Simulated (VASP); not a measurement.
System: H$_{2}$Os (cadmium iodide prototype, strained and with displaced atoms), 3 atoms in the cell.

Method: PBE with spin–orbit coupling, plane waves, standard recommended PAW potentials in VASP 6.6.1.

Cutoff 325 eV; potentials Os_pv H; PREC = Accurate; k-mesh 3×3×2 shifted by (0, 0, 0.5) steps; Fermi–Dirac smearing of 0.15 eV.

```
Os H
1.0
     2.79502   -0.05888    0.02685
    -1.44850    2.54264    0.03576
     0.04384    0.09274    4.44261
Os H
1 2
Direct
  0.55636 0.11614 0.27694
  0.87681 0.78212 0.53445
  0.19806 0.46672 0.02988
```

(1) Would the cell expand or shrink if it were free to relax?

(2) Which atom feels the largest force? Give all forces.

Answers

(1) The pressure is -16.21 GPa, so at these settings the cell is stretched and would shrink.

(2) H2, 0.964 eV/Å.

```csv
atom,Fx (eV/Å),Fy (eV/Å),Fz (eV/Å)
Os1,0.018,-0.054,0.302
H2,-0.119,0.004,-0.957
H3,0.101,0.051,0.655
```

VASP prints the stress at a fixed plane-wave basis, so it holds the Pulay stress of this cutoff.

The k-mesh is coarse, so these values belong to this mesh and can lie far from the converged ones. The elements were drawn onto a prototype; most such cells aren't known phases.

The VASP run behind this (3 atoms in its input) took 40 s (wall time) on one MPI rank (processor not recorded). Launch command: `vasp_ncl`. The host was shared with other jobs, which can slow a run.
